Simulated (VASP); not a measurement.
# InP (strained zincblende): one r²SCAN single-point calculation in two programs

```
CELL_PARAMETERS angstrom
0.04803 2.95633 2.95633
2.95633 0.04803 2.95633
2.95633 2.95633 0.04803
ATOMIC_POSITIONS crystal
In 0.00138 0.00138 0.00138
P 0.24862 0.24862 0.24862
```

The two codes use different PAW datasets and cutoffs. VASP's cell holds 18 valence electrons and the unnamed code's 18. The unnamed code's stress includes a Pulay correction; VASP's doesn't.

Cutoffs: 520 eV in VASP, 500 eV in the unnamed code. k meshes: 8×8×8 and 8×8×8.

|  | VASP | unnamed code |
| --- | --- | --- |
| gap between bands v and c | 1.08 eV | 1.08 eV |
| least direct gap | 1.08 eV | 1.08 eV |
| pressure | 1.5 GPa | 1.5 GPa |

Band v is the last that the valence electrons fill when counted band by band, and c is the next. Levels in eV from the top of v, the unnamed code:

| point | v−1 | v | c | c+1 |
| --- | --- | --- | --- | --- |
| Γ | 0.00 | 0.00 | 1.08 | 4.21 |
| X | -2.55 | -2.37 | 1.92 | 2.51 |
| K | -3.43 | -2.14 | 2.45 | 4.83 |
| L | -1.16 | -1.04 | 1.72 | 5.02 |
| W | -3.12 | -3.04 | 4.46 | 4.75 |

VASP:

| point | v−1 | v | c | c+1 |
| --- | --- | --- | --- | --- |
| Γ | 0.00 | 0.00 | 1.08 | 4.23 |
| X | -2.55 | -2.37 | 1.92 | 2.52 |
| K | -3.43 | -2.14 | 2.46 | 4.85 |
| L | -1.16 | -1.04 | 1.72 | 5.04 |
| W | -3.12 | -3.04 | 4.47 | 4.77 |

The r2SCAN single point behind this (2 atoms in its input) took 2.3 min (wall time) on one MPI rank of Intel Xeon Platinum 8488C. Launch command: `mpirun -np 1 vasp_std`. The host was shared with other jobs, which can slow a run.
